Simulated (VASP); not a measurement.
# Cr in VASP: work function with PBEsol

Aim: the work function of Cr with PBEsol.

All numbers are computed with VASP 6.6.1; they aren't measurements. Logs are shortened: lines on timing, memory, paths and dates and some standing lists are left out, and cuts for length are marked.

## (1) The slab as given

The cell holds a slab with vacuum, 16 atoms: a = 3.845 Å, b = 5.437 Å, c = 30.338 Å, α = 90.00°, β = 90.00°, γ = 90.00°.

The cell was built by a generator and needn't be a form met in nature.

## (2) Work function, PBEsol

INCAR reads:

```
SYSTEM = Cr
  PREC = Accurate
  ENCUT = 520
  EDIFF = 1E-7
  ISMEAR = 1
  SIGMA = 0.1
  LREAL = .False.
  LASPH = .True.
  NELM = 120
  ALGO = Normal
  ISIF = 2
  LWAVE = .False.
  LCHARG = .True.
  LDIPOL = .True.
  IDIPOL = 3
  DIPOL = 0.5 0.5 0.500
  GGA = PS
  LVHAR = .True.
  LVACPOTAV = .True.
  KPAR = 4
```

KPOINTS reads:

```
regular mesh
0
Gamma
  9 6 1
  0 0 0
```

POSCAR reads:

```
Cr                                      
1.0
    3.8445820100      0.0000000000      0.0000000000
    0.0000000000      5.4370600000      0.0000000000
    0.0000000000      0.0000000000     30.3380669500
  Cr            
    16
Direct
     0.0000000000000000    0.7500000000000000    0.4005693803363268
     0.5000000000000000    0.5000000000000000    0.4005693803363268
     0.0000000000000000    0.2500000000000000    0.4005693803363268
     0.5000000000000000    0.0000000000000000    0.4005693803363268
     0.0000000000000000    0.5000000000000000    0.4662153103342546
     0.5000000000000000    0.2500000000000000    0.4662153103342546
     0.0000000000000000    0.0000000000000000    0.4662153103342546
     0.5000000000000000    0.7500000000000000    0.4662153103342546
     0.0000000000000000    0.2500000000000000    0.5337879996657491
     0.5000000000000000    0.0000000000000000    0.5337879996657491
     0.0000000000000000    0.7500000000000000    0.5337879996657491
     0.5000000000000000    0.5000000000000000    0.5337879996657491
     0.0000000000000000    0.0000000000000000    0.5994306196636731
     0.5000000000000000    0.7500000000000000    0.5994306196636731
     0.0000000000000000    0.5000000000000000    0.5994306196636731
     0.5000000000000000    0.2500000000000000    0.5994306196636731
```

Potentials or basis: VASP PAW PBE potentials, release 64 (Cr_pv).

Command:

```console
$ cat potpaw_PBE.64/Cr_pv/POTCAR > POTCAR
$ mpirun -np 4 vasp_std > vasp.out
```

OUTCAR:

```text
SYSTEM = Cr
   PREC = Accurate
   ENCUT = 520
   EDIFF = 1E-7
   ISMEAR = 1
   LREAL = .False.
   LASPH = .True.
   NELM = 120
   ISIF = 2
   GGA = PS

 ion  position               nearest neighbor table
   1  0.000  0.750  0.401-   2 2.35   4 2.35   2 2.35   4 2.35   5 2.41   7 2.41   3 2.72   3 2.72
                             8 2.77   8 2.77
   2  0.500  0.500  0.401-   1 2.35   3 2.35   1 2.35   3 2.35   6 2.41   8 2.41   4 2.72   4 2.72
                             5 2.77   5 2.77
   3  0.000  0.250  0.401-   2 2.35   4 2.35   2 2.35   4 2.35   5 2.41   7 2.41   1 2.72   1 2.72
                             6 2.77   6 2.77
   4  0.500  0.000  0.401-   1 2.35   3 2.35   1 2.35   3 2.35   6 2.41   8 2.41   2 2.72   2 2.72
                             7 2.77   7 2.77
   5  0.000  0.500  0.466-   6 2.35   8 2.35   6 2.35   8 2.35   1 2.41   3 2.41   9 2.46  11 2.46
                             7 2.72   7 2.72   2 2.77   2 2.77  12 2.81  12 2.81
   6  0.500  0.250  0.466-   5 2.35   7 2.35   5 2.35   7 2.35   2 2.41   4 2.41  10 2.46  12 2.46
                             8 2.72   8 2.72   3 2.77   3 2.77   9 2.81   9 2.81
   7  0.000  0.000  0.466-   6 2.35   8 2.35   6 2.35   8 2.35   1 2.41   3 2.41   9 2.46  11 2.46
                             5 2.72   5 2.72   4 2.77   4 2.77  10 2.81  10 2.81
   8  0.500  0.750  0.466-   5 2.35   7 2.35   5 2.35   7 2.35   2 2.41   4 2.41  10 2.46  12 2.46
                             6 2.72   6 2.72   1 2.77   1 2.77  11 2.81  11 2.81
   9  0.000  0.250  0.534-  10 2.35  12 2.35  10 2.35  12 2.35  13 2.41  15 2.41   5 2.46   7 2.46
                            11 2.72  11 2.72  16 2.77  16 2.77   6 2.81   6 2.81
  10  0.500  0.000  0.534-   9 2.35  11 2.35   9 2.35  11 2.35  14 2.41  16 2.41   6 2.46   8 2.46
                            12 2.72  12 2.72  13 2.77  13 2.77   7 2.81   7 2.81
  11  0.000  0.750  0.534-  10 2.35  12 2.35  10 2.35  12 2.35  13 2.41  15 2.41   5 2.46   7 2.46
                             9 2.72   9 2.72  14 2.77  14 2.77   8 2.81   8 2.81
  12  0.500  0.500  0.534-   9 2.35  11 2.35   9 2.35  11 2.35  14 2.41  16 2.41   6 2.46   8 2.46
                            10 2.72  10 2.72  15 2.77  15 2.77   5 2.81   5 2.81
  13  0.000  0.000  0.599-  14 2.35  16 2.35  14 2.35  16 2.35   9 2.41  11 2.41  15 2.72  15 2.72
                            10 2.77  10 2.77
  14  0.500  0.750  0.599-  13 2.35  15 2.35  13 2.35  15 2.35  10 2.41  12 2.41  16 2.72  16 2.72
                            11 2.77  11 2.77
  15  0.000  0.500  0.599-  14 2.35  16 2.35  14 2.35  16 2.35   9 2.41  11 2.41  13 2.72  13 2.72
                            12 2.77  12 2.77
  16  0.500  0.250  0.599-  13 2.35  15 2.35  13 2.35  15 2.35  10 2.41  12 2.41  14 2.72  14 2.72
                             9 2.77   9 2.77

  LATTYP: Found a simple orthorhombic cell.
 ALAT       =     3.8445820100
 B/A-ratio  =     1.4142135571
 C/A-ratio  =     7.8911223304

  Lattice vectors:

 A1 = (   3.8445820100,   0.0000000000,   0.0000000000)
 A2 = (   0.0000000000,   5.4370600000,   0.0000000000)
 A3 = (   0.0000000000,   0.0000000000,  30.3380669500)

Analysis of symmetry for initial positions (statically):
=====================================================================
 Subroutine PRICEL returns following result:

  LATTYP: Found a base centered orthorhombic cell.
 ALAT       =     2.7185300000
 B/A-ratio  =     1.4142135676
 C/A-ratio  =    11.1597322634

  Lattice vectors:

 A1 = (  -1.9222910050,  -1.3592650000,   0.0000000000)
 A2 = (   1.9222910050,  -1.3592650000,   0.0000000000)
 A3 = (   0.0000000000,   0.0000000000,  30.3380669500)

   4 primitive cells build up your supercell.

 Routine SETGRP: Setting up the symmetry group for a
 simple orthorhombic supercell.

 Subroutine GETGRP returns: Found  8 space group operations
 (whereof  4 operations were pure point group operations)
 out of a pool of  8 trial point group operations.

The static configuration has the point symmetry C_2v.
 The point group associated with its full space group is D_2h.

Analysis of symmetry for dynamics (positions and initial velocities):
=====================================================================
 Subroutine PRICEL returns following result:

  LATTYP: Found a base centered orthorhombic cell.
 ALAT       =     2.7185300000
 B/A-ratio  =     1.4142135676
 C/A-ratio  =    11.1597322634

  Lattice vectors:

 A1 = (  -1.9222910050,  -1.3592650000,   0.0000000000)
 A2 = (   1.9222910050,  -1.3592650000,   0.0000000000)
 A3 = (   0.0000000000,   0.0000000000,  30.3380669500)

   4 primitive cells build up your supercell.

 Routine SETGRP: Setting up the symmetry group for a
 simple orthorhombic supercell.

 Subroutine GETGRP returns: Found  8 space group operations
[... 53 lines left out ...]
     0.028900700  0.030653821  0.032961889

  Shift w.r.t. Gamma in fractional coordinates (k-lattice)
     0.000000000  0.000000000  0.000000000

 Subroutine IBZKPT returns following result:
 ===========================================

 Found     20 irreducible k-points:

 Following reciprocal coordinates:
            Coordinates               Weight
  0.000000  0.000000  0.000000      1.000000
  0.111111  0.000000  0.000000      2.000000
  0.222222  0.000000  0.000000      2.000000
  0.333333  0.000000  0.000000      2.000000
  0.444444  0.000000  0.000000      2.000000
  0.000000  0.166667  0.000000      2.000000
[... 12 lines left out ...]
  0.333333  0.500000  0.000000      2.000000
  0.444444  0.500000  0.000000      2.000000
   k-points           NKPTS =     20   k-points in BZ     NKDIM =     20   number of bands    NBANDS=    115
   number of dos      NEDOS =    301   number of ions     NIONS =     16
   total plane-waves  NPLWV = 288000
   dimension x,y,z NGX =    30 NGY =   40 NGZ =  240
   dimension x,y,z NGXF=    60 NGYF=   80 NGZF=  480
   ions per type =              16
   NGX,Y,Z   is equivalent  to a cutoff of  12.97, 12.23, 13.15 a.u.
   NGXF,Y,Z  is equivalent  to a cutoff of  25.94, 24.46, 26.30 a.u.
 SYSTEM =  Cr
   PREC   = accura    normal or accurate (medium, high low for compatibility)
   ISTART =      0    job   : 0-new  1-cont  2-samecut
   ICHARG =      2    charge: 1-file 2-atom 10-const
   ISPIN  =      1    spin polarized calculation?
   LNONCOLLINEAR =      F non collinear calculations
   LSORBIT =      F    spin-orbit coupling
   LASPH  =      T    aspherical Exc in radial PAW
   ENCUT  =  520.0 eV  38.22 Ry    6.18 a.u.   7.15 10.11 56.41*2*pi/ulx,y,z
   NELM   =    120;   NELMIN=  2; NELMDL= -5     # of ELM steps
   EDIFF  = 0.1E-06   stopping-criterion for ELM
   LREAL  =      F    real-space projection
   EDIFFG = 0.1E-05   stopping-criterion for IOM
   NSW    =      0    number of steps for IOM
   IBRION =     -1    ionic relax: 0-MD 1-quasi-New 2-CG
   NFREE  =      0    steps in history (QN), initial steepest desc. (CG)
   ISIF   =      2    stress and relaxation
   ISYM   =      2    0-nonsym 1-usesym 2-fastsym
   POTIM  = 0.5000    time-step for ionic-motion
   TEBEG  =    0.0;   TEEND  =   0.0 temperature during run
   PSTRESS=    0.0 pullay stress
   NELECT =     192.0000    total number of electrons
   NUPDOWN=      -1.0000    fix difference up-down
   EMIN   =  10.00;   EMAX   =-10.00  energy-range for DOS
   EFERMI =   0.00;   METHOD = LEGACY
   ISMEAR =     1;   SIGMA  =   0.10  broadening in eV -4-tet -1-fermi 0-gaus
   EFERMI_NEDOS =   21; number of points for ismear=-14 and -15
   IALGO  =     38    algorithm
   IMIX   =      4    mixing-type and parameters
     AMIX     =   0.40;   BMIX     =  1.00
     AMIX_MAG =   1.60;   BMIX_MAG =  1.00
  volume/ion in A,a.u.               =      39.64       267.47
  Fermi-wavevector in a.u.,A,eV,Ry     =   1.099280  2.077337 16.441494  1.208416
  Thomas-Fermi vector in A             =   2.235671
   LORBIT       =      0    0 simple, 1 ext, 2 COOP (PROOUT), +10 PAW based schemes
   GGA     = PS    functional components
   LHFCALC =     F    Hartree Fock is set to
   AEXX    =    0.0000 exact exchange contribution
   IVDW    =     0    specifies the selected vdW correction
   LEPSILON=     F    determine dielectric tensor
   LRPA    =     F    only Hartree local field effects (RPA)
 non-spin polarized calculation
 Methfessel and Paxton  Order N= 1 SIGMA  =   0.10
  energy-cutoff  :      520.00
  volume of cell :      634.16
 maximum number of plane-waves:     17162
 NGX is ok and might be reduce to    30
   NGX = 15   NGY = 21   NGZ =113

 number of electron     191.9999850 magnetization

 dipolmoment           0.000000      0.000000     -0.002447 electrons x Angstroem

 Free energy of the ion-electron system (eV)
  ---------------------------------------------------
  ext. energy  EPLUGINS =         0.00000000
  ---------------------------------------------------
  free energy    TOTEN  =      -153.86161680 eV

  energy without entropy =     -153.86854456  energy(sigma->0) =     -153.86392605

 E-fermi :  -0.4234     XC(G=0):  -4.5561

 val. band max:       -0.4235390986   @ k =   0.3333   0.1667   0.0000
 cond. band min:      -0.4232546614   @ k =   0.1111   0.0000   0.0000
 fundamental gap:      0.0002844372
 Fermi energy:        -0.4233649112

 k-point     1 :       0.0000    0.0000    0.0000
  band No.  band energies     occupation
      1     -44.2351      2.00000
      2     -44.0921      2.00000
      3     -44.0162      2.00000
      4     -43.8359      2.00000
      5     -43.8359      2.00000
      6     -43.8270      2.00000
[... 2209 lines left out ...]
    107       0.4107     -0.00000
    108       0.4107     -0.00000
 [bands above 108 left out]

------------------------ aborting loop because EDIFF is reached ----------------------------------------

 vacuum level on the upper side and lower side of the slab       (xc-potential included)        -0.105        -0.090

  FORCE on cell =-STRESS in cart. coord.  units (eV):
  Direction    XX          YY          ZZ          XY          YZ          ZX
  --------------------------------------------------------------------------------------
  -------------------------------------------------------------------------------------
  Total        6.9557960     11.4596920     -0.1176957      0.0000000      0.0000000      0.0000000
  in kB       17.5734187     28.9522532     -0.2973514      0.0000000      0.0000000      0.0000000
  external PRESSURE =      15.4094402 kB  Pullay stress =       0.0000000 kB

 VOLUME and BASIS-vectors are now :
 -----------------------------------------------------------------------------
  energy-cutoff  :      520.00
  volume of cell :      634.16
      direct lattice vectors                 reciprocal lattice vectors
     3.844582010  0.000000000  0.000000000     0.260106300  0.000000000  0.000000000
     0.000000000  5.437060000  0.000000000     0.000000000  0.183922929  0.000000000
     0.000000000  0.000000000 30.338066950     0.000000000  0.000000000  0.032961889

 POSITION                                       TOTAL-FORCE (eV/Angst)
 -----------------------------------------------------------------------------------
      0.00000      4.07780     12.15250        -0.000000      0.000000     -0.004357
      1.92229      2.71853     12.15250         0.000000     -0.000000     -0.004357
      0.00000      1.35926     12.15250        -0.000000      0.000000     -0.004357
      1.92229      0.00000     12.15250         0.000000      0.000000     -0.004357
      0.00000      2.71853     14.14407         0.000000      0.000000      0.017149
      1.92229      1.35926     14.14407         0.000000      0.000000      0.017149
[... 8 lines left out ...]
      0.00000      2.71853     18.18557        -0.000000      0.000000      0.004357
      1.92229      1.35926     18.18557        -0.000000     -0.000000      0.004357
 -----------------------------------------------------------------------------------
    total drift:                                0.000000     -0.000000     -0.728871

  FREE ENERGIE OF THE ION-ELECTRON SYSTEM (eV)
  ---------------------------------------------------
  free  energy   TOTEN  =      -153.8616167954 eV

  energy  without entropy=     -153.8685445571  energy(sigma->0) =     -153.86392605

 vacuum level on the upper side and lower side of the slab         4.721         4.742
```

Wall time 18 min (4 MPI ranks of AMD EPYC 7R13 (Zen 3), shared host); peak memory 1.2 GiB.

Results:

| Item | Value |
| --- | --- |
| Free energy | -153.8616 eV |
| Largest force | 0.017 eV/Å |
| Band gap on the k mesh | none (metal or under the smearing width) |
| Work function of the upper face | 5.14 eV |
| Work function of the lower face | 5.17 eV |

Forces on the atoms (eV/Å):
```
Cr   0.000  0.000 -0.004
Cr   0.000  0.000 -0.004
Cr   0.000  0.000 -0.004
Cr   0.000  0.000 -0.004
Cr   0.000  0.000  0.017
Cr   0.000  0.000  0.017
Cr   0.000  0.000  0.017
Cr   0.000  0.000  0.017
Cr   0.000  0.000 -0.017
Cr   0.000  0.000 -0.017
Cr   0.000  0.000 -0.017
Cr   0.000  0.000 -0.017
Cr   0.000  0.000  0.004
Cr   0.000  0.000  0.004
Cr   0.000  0.000  0.004
Cr   0.000  0.000  0.004
```

Caveat: the PAW data sets were made with another functional, which shifts forces and pressure a little; the run has no spin polarisation. Spin polarisation is off, so any magnetic state and its effect on volume and gap are missing.
